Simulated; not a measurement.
# LaSi (element-swapped structure): how the settings move a single-point run

Aim: see which settings change the result for LaSi (element-swapped structure), by how much, and at what cost.

Computed with an electronic-structure code (reference: DFT PBE, plane waves, PAW, scalar-relativistic, no spin polarisation, unless a step's input says otherwise).

1 further run of the same task is left out (it didn't finish).

**1. The system as given**

Symmetry: Cmcm, No. 63, orthorhombic system. Conventional cell: a = 4.427 Å, b = 13.368 Å, c = 6.550 Å, α = 90.00°, β = 90.00°, γ = 90.00°. Around Si (site symmetry m) lie 2 Si at 2.55 to 2.72 Å and 7 La at 3.06 to 3.22 Å. La (site symmetry m2m) is surrounded by 8 Si at 3.06 to 3.22 Å. La (site symmetry m2m) has 6 Si at 3.07 to 3.09 Å as nearest neighbours.

Coordinates:

```
Si La
1.0
     4.42722    0.00000    0.00000
     2.21361   -6.68405    0.00000
     0.00000    0.00000   -6.55004
Si La
4 4
Cartesian
  2.2136 -1.3093 -2.9101
  4.4272 -5.3748 -6.1851
  4.4272 -5.3748 -3.6400
  2.2136 -1.3093 -0.3650
  2.2136 -6.0388 -1.6375
  4.4272 -0.6453 -4.9125
  2.2136 -3.6675 -4.9125
  4.4272 -3.0165 -1.6375
```

**2. Reference**

Contents of input.yaml:

```yaml
crystal:
  lattice:
    - [4.427223, 0.0, 0.0]
    - [2.213611, -6.684048, 0.0]
    - [0.0, 0.0, -6.550037]
  atoms:
    - { symbol: Si, position: [0.40206, 0.19588, 0.44428] }
    - { symbol: Si, position: [0.59794, 0.80412, 0.94428] }
    - { symbol: Si, position: [0.59794, 0.80412, 0.55572] }
    - { symbol: Si, position: [0.40206, 0.19588, 0.05572] }
    - { symbol: La, position: [0.04827, 0.90346, 0.25] }
    - { symbol: La, position: [0.95173, 0.09654, 0.75] }
    - { symbol: La, position: [0.22565, 0.5487, 0.75] }
    - { symbol: La, position: [0.77435, 0.4513, 0.25] }
  symmetry: { tolerance: 0.0003 }
kpoints:
  mp_grid: { grid: [4, 4, 3], shift: [0, 0, 0] }
magnetization:
  spin_polarized: false
scf:
  occupations: { method: fermi_dirac }
hamiltonian:
  pseudopotentials: { kind: paw }
  xc: pbe
basis:
  ecutwfc: 420
output:
  forces: true
  stress: true
  eigenvalues: true
```

The run is started by

```console
$ dft run input.yaml --threads 1 --pin off --max-ram 2560MiB --backend cpu --events-out ev --progress --plain --runs-dir out
```

**3. Changing settings: dr2_threshold 1.0e-11**

input.yaml: that of step 2 with these lines changed.

```diff
@@ -21,2 +21,3 @@
   occupations: { method: fermi_dirac }
+  convergence: { dr2_threshold: 1.0e-11 }
 hamiltonian:
@@ -30 +31,5 @@
   eigenvalues: true
+  write_density: true
+  write_potential: true
+  elf: true
+  volumetric_format: npy
```

**4. Changed: xc_grid 1, accuracy low**

input.yaml: that of step 2 with these lines changed.

```diff
@@ -26,2 +26,3 @@
   ecutwfc: 420
+  xc_grid: 1
 output:
@@ -30 +31,2 @@
   eigenvalues: true
+accuracy: low
```

**5. Changing settings: symmetry.detect false, ecutwfc 29.4 Ry, tolerance left out**

input.yaml: that of step 2 with these lines changed.

```diff
@@ -14,3 +14,3 @@
     - { symbol: La, position: [0.77435, 0.4513, 0.25] }
-  symmetry: { tolerance: 0.0003 }
+  symmetry: { detect: false }
 kpoints:
@@ -25,3 +25,3 @@
 basis:
-  ecutwfc: 420
+  ecutwfc: "29.4 Ry"
 output:
```

Q: Predict the outcome of this session. Wanted: for each run, ending; energy change; pressure; gap; force.

The runs gave:

| run | ending | energy change | pressure (GPa) | gap (eV) | force (eV/Å) | cycles | time |
| --- | --- | --- | --- | --- | --- | --- | --- |
| reference | converged | 0 | 4.7 | 0.00 | 0.65 | 6 | 8.3 s |
| 1: dr2_threshold 1.0e-11 | converged | 0.0 meV/atom | 4.7 | 0.00 | 0.65 | 10 | 12 s |
| 2: xc_grid 1, accuracy low | converged | 0.0 meV/atom | 4.7 | 0.00 | 0.65 | 6 | 8.3 s |
| 3: symmetry.detect false, ecutwfc 29.4 Ry, tolerance left out | converged | +0.2 meV/atom | 4.7 | 0.00 | 0.65 | 6 | 21 s |

Times don't compare one to one where runs were asked for different outputs or read a saved state (see the inputs); cycles may leave out searches for a lower state.

Residual by cycle in the longest SCF loop of each run; runs are numbered as in the table. The quantity is the density residual dr2, in eV.

```
cycle  reference    run 1   run 2   run 3
    1      0.053    0.053   0.053  0.0532
    2     0.0119   0.0119  0.0119  0.0117
    3     4.6e-4   4.6e-4  4.6e-4  5.2e-4
    4     2.4e-5   2.4e-5  2.4e-5  2.4e-5
    5     1.5e-6   1.5e-6  1.5e-6  1.4e-6
    6     6.4e-8   6.4e-8  6.4e-8  6.5e-8
    7          -   2.7e-9       -       -
    8          -  1.8e-10       -       -
    9          -  1.3e-11       -       -
   10          -  4.4e-13       -       -
```

What this shows: Of the converged runs whose energies compare with the reference's, «symmetry.detect false, ecutwfc 29.4 Ry, tolerance left out» moves the energy most (+0.2 meV/atom). Run 3 ran under the cutoff that the potentials recommend, as the log warns, so basis error is mixed into its values.

Caveats on the reference run: its mesh is coarse for a cell with so small a gap or none; the structure is made up and not relaxed.

Time and hardware: 4 of the runs behind this (inputs of 8 atoms) took 8.3 to 21 s of wall time each, on one thread of Arm Neoverse V1. The hosts were shared, and the program was a development build.
